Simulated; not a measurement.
**Energy ranking of Cd3TeSe2 structures**

All numbers below come from DFT PBE, scalar-relativistic, plane waves, PAW. Settings: cutoff 420 eV, Γ-centred meshes spaced at most about 0.3 Å⁻¹, and about 0.25 Å⁻¹ or finer for metals (2π included), Gaussian smearing. No spin polarisation.

Energies over the elements count from the elements' standard structures at the same level, with no fitted energy shifts.

All energies are static (0 K, no zero-point motion). Only the structures computed here compete, so a lower one can exist. For metals, differences of a few meV/atom aren't resolved. Spin–orbit coupling, which can matter for Te, is left out. Kohn–Sham gaps at this level usually fall short of measured ones. The missing spin–orbit coupling can work the other way here. The zero gap of P3m1 at 31.8 Å³/atom, P6/mmm at 28.2 Å³/atom may come from the functional, which often closes small gaps. The reference forms of Se and Te are held partly by dispersion forces, which this level lacks.

Invented guesses were relaxed alike, and ends that match in structure were merged. ΔE counts from the first row. Coordination counts Se or Te atoms around Cd (for each partner element, those within 1.25 times its shortest distance or 1.15 times the sum of covalent radii, where it is the nearest in units of that sum or under 1.3; a plus sign parts groups by distance over the sum of covalent radii; the shortest distance is added where it exceeds 1.18 times the sum of covalent radii; a slash parts the counts of unlike sites). The ends were matched against large subsets of the Crystallography Open Database and the Materials Project, so a missing match doesn't prove that a structure is unreported.

| # | reached from | type and space group | atoms | Å³/atom | coordination | ΔE (meV/atom) | gap on mesh (eV) | in databases |
| --- | --- | --- | --- | --- | --- | --- | --- | --- |
| 1 | Te and Se ordered on zinc blende sites | I-4m2 (No. 119) | 6 | 31.8 | Cd 4 | 0 | 0.39 | no match |
| 2 | Te and Se ordered on zinc blende sites | P3m1 (No. 156) | 6 | 31.8 | Cd 4 | 4 | 0.09 | no match |
| 3 | Te and Se ordered on wurtzite sites | P3m1 (No. 156) | 12 | 31.8 | Cd 4 | 5 | 0.00 | no match |
| 4 | Te and Se ordered on wurtzite sites | P6_3mc (No. 186) | 12 | 31.9 | Cd 4 | 6 | 0.12 | no match |
| 5 | ErCo3Ge2 type (P6mm), changed on relaxing | P6/mmm (No. 191) | 6 | 27.5 | Cd 4+2 | 341 | 0.00 | no match |
| 6 | random cell | I4/mmm (No. 139) | 6 | 32.5 | Cd 4 from 3.5 Å/5 | 412 | 0.00 | no match |
| 7 | SmAl3Pd2 type (P6/mmm) | P6/mmm (No. 191) | 6 | 28.2 | Cd 4 | 497 | 0.00 | no match |
| 8 | Li3PrBi2 type (P-3m1) | P-3m1 (No. 164) | 6 | 26.5 | Cd 3/6 from 4.2 Å | 575 | 0.00 | no match |
| 9 | Hf2Al3Cu type (R-3m) | R-3m (No. 166) | 6 | 27.7 | Cd 2+4 | 669 | 0.00 | no match |

The lowest: Space group I-4m2 (No. 119), tetragonal, a = 4.487 Å, c = 18.963 Å. Cd on a site of symmetry 2mm is surrounded by 2 Se at 2.70 Å and 2 Te at 2.83 Å; Cd on a site of symmetry -4m2 has 4 Se at 2.70 Å; Te is surrounded by 4 Cd at 2.83 Å; Se is surrounded by 4 Cd at 2.70 Å. Its energy over the elements is −0.566 eV/atom. Whether it is stable depends on the other phases of the system, which aren't compared here. An observed structure of this formula, if there is one, may be missing.

```cif
data_structure
_symmetry_space_group_name_H-M 'I-4m2'
_symmetry_Int_Tables_number 119
_cell_length_a 4.4867
_cell_length_b 4.4867
_cell_length_c 18.9632
_cell_angle_alpha 90.000
_cell_angle_beta 90.000
_cell_angle_gamma 90.000
_cell_volume 381.73
loop_
_atom_site_label
_atom_site_type_symbol
_atom_site_symmetry_multiplicity
_atom_site_Wyckoff_symbol
_atom_site_fract_x
_atom_site_fract_y
_atom_site_fract_z
_atom_site_occupancy
Cd1 Cd 4 e 0.50000 0.50000 0.34132 1
Cd2 Cd 2 b 0.50000 0.50000 0.00000 1
Te1 Te 2 d 0.50000 0.00000 0.25000 1
Se1 Se 4 f 0.00000 0.50000 0.07913 1
```

The second: Space group P3m1 (No. 156), trigonal, a = 4.482 Å, c = 10.980 Å. Cd on its first site has 4 Se at 2.69–2.72 Å; Cd on its second site has 3 Se at 2.72 Å and 1 Te at 2.86 Å; Te has 4 Cd at 2.81–2.86 Å; Se on its first site has 4 Cd at 2.69–2.72 Å; 2 more sites not described. Counting Se or Te atoms around Cd, the first and the second both have Cd 4. Cells relaxed within their symmetry can be saddle points.

```
CELL_PARAMETERS angstrom
4.48156 0.00000 0.00000
-2.24078 3.88114 0.00000
0.00000 0.00000 10.98006
ATOMIC_POSITIONS crystal
Cd 0.00000 0.00000 0.00035
Cd 0.33333 0.66667 0.67972
Cd 0.66667 0.33333 0.31931
Te 0.33333 0.66667 0.41934
Se 0.00000 0.00000 0.75560
Se 0.66667 0.33333 0.07568
```

Some candidate types were left out of the draw beforehand, so a known form may be missing.
